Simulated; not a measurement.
# What DFT gives for La2SbAu

```
La Sb Au
1.0
     0.07376    3.83417    3.62865
     4.01478   -0.11885    3.82126
     3.72123    3.73322    0.17470
La Sb Au
2 1 1
Cartesian
  1.9323 2.0137 2.1471
  3.8609 3.7213 3.9004
  3.7093 3.6920 0.4694
  5.7872 5.6900 5.7781
```

Single point with PBE, no spin polarisation. Cutoff 420 eV, PAW datasets, 4×4×4 (shifted by 0.5, 0.5, 0 steps) k mesh, fermi-dirac filling (width 0.1 eV).

(1) What is the formation energy?

(2) Is the cell too large or too small?

(3) Describe some of the short contacts.

(4) Give the Bader charges.

(5) Metal or insulator?

(6) Which atom feels the largest force, and which way?

Origin: a cell with some sites substituted, so it need not be a known compound. Caveats: the k mesh is coarse if the cell is a metal; f levels without a U or exact exchange are poorly placed.

## Answers

(1) -0.31 eV an atom against the elements' usual phases (free molecules for gases, crystals otherwise, with no correction for O₂ or N₂), so it is bound against them; other compounds may still compete. Relaxing would lower it.

(2) The pressure is 3.5 GPa (compression positive), so with the atoms held at these fractions the cell would first expand; the forces are large, so a full relaxation may end otherwise. The principal stresses 1.3, 2.4, 6.9 GPa differ, so its shape would change too.

(3) La–Sb at 2.96 Å: least valence density 0.33 e/Å³ and ELF 0.39 there. La–Au at 3.04 Å: least valence density 0.27 e/Å³ and ELF 0.25 there. La–La at 3.12 Å: least valence density 0.20 e/Å³ and ELF 0.11 there. These are pseudo-fields; inside the PAW spheres they differ from the all-electron ones.

(4) Bader charges in e: La +0.82 to +1.05, Sb -0.76, Au -1.10. In the mean La gives up most and Au takes most.

(5) It is a metal, with about 4.6 states/eV a cell as the mean within 0.25 eV of the Fermi level, mostly La d (65 %).

(6) The largest is on Sb3: 1.46 eV/Å, components (0.39, 1.28, -0.58). It makes 152° with the line to a nearest neighbour, La1 at 2.96 Å, pointing away from it.

Timing: the run behind this (4 atoms in its input) took 38 s of wall time on 2 threads (processor not recorded). The program was a development build.
